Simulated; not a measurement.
# Run, CrTe

input.yaml

```yaml
crystal:
  lattice:
    - [0.0, 2.99757362, 2.99757362]
    - [2.99757362, 0.0, 2.99757362]
    - [2.99757362, 2.99757362, 0.0]
  atoms:
    - { symbol: Cr, position: [0.0, 0.0, 0.0], spin: 3.71 }
    - { symbol: Te, position: [0.25, 0.25, 0.25], spin: -0.2 }
kpoints:
  mp_grid: { grid: [3, 3, 3], shift: [0, 0, 0] }
magnetization:
  spin_polarized: true
scf:
  occupations: { method: fermi_dirac, width: 0.0661 }
hamiltonian:
  pseudopotentials: { kind: paw }
  xc: hse06
basis:
  ecutwfc: 420
  fft_grid_basis: typed
output:
  forces: true
  stress: true
  eigenvalues: true
  bader: true
  populations: true
  elf: true
  write_potential: true
  volumetric_format: npy
  dos:
    e_range: [-12, 8]
    de: 0.05
    projected: { site_lists: { Cr: [Cr], Te: [Te] } }
```

Magnetic state (reached from a saved solution, and it need not be the lowest): Cr1 up.

Excerpt of what it printed:

```
SCF iter   1: F=—  Δρ=6.52e-2  dr2=2.91e0  dr2_m=6.46e-1  M=3.851 μB ∫|m|=3.942 μB
SCF iter   2: F=—  Δρ=2.39e-2  dr2=7.95e-1  dr2_m=7.33e-2  M=3.999 μB ∫|m|=4.197 μB  defer=1
SCF iter   3: F=—  Δρ=1.37e-2  dr2=7.89e-2  dr2_m=6.45e-2  M=4.000 μB ∫|m|=4.182 μB
SCF iter   4: F=—  Δρ=8.62e-3  dr2=3.66e-3  dr2_m=3.46e-2  M=4.000 μB ∫|m|=4.208 μB
SCF iter   5: F=—  Δρ=1.79e-3  dr2=1.16e-3  dr2_m=7.24e-4  M=4.000 μB ∫|m|=4.263 μB  defer=1
SCF iter   6: F=—  Δρ=6.42e-4  dr2=1.15e-4  dr2_m=8.63e-5  M=4.000 μB ∫|m|=4.280 μB
SCF iter   7: F=—  Δρ=2.61e-4  dr2=4.44e-5  dr2_m=1.53e-5  M=4.000 μB ∫|m|=4.279 μB
SCF iter   8: F=—  Δρ=2.50e-3  dr2=6.99e-3  dr2_m=3.30e-4  M=4.000 μB ∫|m|=4.285 μB
SCF iter   9: F=—  Δρ=1.90e-4  dr2=8.08e-6  dr2_m=8.59e-6  M=4.000 μB ∫|m|=4.280 μB
SCF iter  10: F=—  Δρ=9.70e-5  dr2=2.79e-6  dr2_m=1.98e-6  M=4.000 μB ∫|m|=4.280 μB
…
hybrid outer 1: dexx = +3.848e-2 eV, tail = 1.68e-4 eV
SCF iter   1: F=—  Δρ=1.77e-4  dr2=1.15e-5  dr2_m=6.57e-6  M=4.000 μB ∫|m|=4.594 μB
SCF iter   2: F=—  Δρ=2.96e-5  dr2=7.74e-7  dr2_m=2.62e-7  M=4.000 μB ∫|m|=4.594 μB
SCF iter   3: F=—  Δρ=1.25e-5  dr2=5.37e-7  dr2_m=3.23e-8  M=4.000 μB ∫|m|=4.594 μB  defer=1
SCF iter   4: F=—  Δρ=3.57e-6  dr2=4.92e-7  dr2_m=2.21e-9  M=4.000 μB ∫|m|=4.594 μB  defer=1
SCF iter   5: F=—  Δρ=3.69e-5  dr2=5.12e-7  dr2_m=2.57e-7  M=4.000 μB ∫|m|=4.594 μB
SCF iter   6: F=—  Δρ=1.53e-6  dr2=3.07e-8  dr2_m=4.19e-10  M=4.000 μB ∫|m|=4.594 μB
SCF iter   7: F=—  Δρ=9.04e-6  dr2=3.19e-8  dr2_m=1.48e-8  M=4.000 μB ∫|m|=4.594 μB
SCF iter   8: F=-10361.4173 eV  Δρ=2.04e-7  dr2=2.06e-9  dr2_m=7.34e-12  M=4.000 μB ∫|m|=4.594 μB
hybrid outer 2: dexx = +4.714e-6 eV, tail = 7.14e-8 eV, Δε = 1.37e-2 eV (about 3.84e-4 eV left of the loop's levels)
Magnetization: 4.0000 μB (17.0000 up, 13.0000 down)
Absolute magnetization: 4.5996 μB (∫|ρ↑−ρ↓|, with the PAW one-centre terms)
Spin contamination: 0.2254 ħ² per cell (⟨S²⟩ above its minimum at these occupations)
Per-site moments (μB) at R_I (Å): [(3.7076, 1.0708), (-0.2033, 1.0708)]
Free energy (F): -10361.4173 eV
Frozen-core exchange: fock
Harris-Foulkes:  -10361.4173 eV  (|F-HF|=1.27e-11)
Internal energy: -10361.3945 eV  (E = F + TS)
E sigma→0 (E₀):  -10361.4059 eV
Entropy (-TS):   -0.0228 eV (-11.394 meV/atom)
Fermi energy:    8.8434 eV
--- Stress (GPa, compression-positive) ---
        7.9099       0.0000       0.0000
        0.0000       7.9099       0.0000
        0.0000       0.0000       7.9099
  P = ⅓ Tr σ = 7.9099 GPa (79.099 kbar)
--- Löwdin populations: 2 sites ---
  site symbol       q [e]    m [muB]
     0     Cr     13.4668     4.2827
     1     Te     16.3960    -0.3777
  spilling = 0.0046 (of n_electrons = 30.0000)
```

Absolute energies hang on the potentials; compare differences alone.

Origin: a known structure type with other elements, at an estimated volume, so it need not be a known compound. Caveats: the exchange threshold is loose for a stress; the SCF threshold is loose for a stress; hybrid functional on a coarse k mesh.

The run behind this (2 atoms in its input) took 14 s of wall time on 2 threads (processor not recorded). The program was a development build.
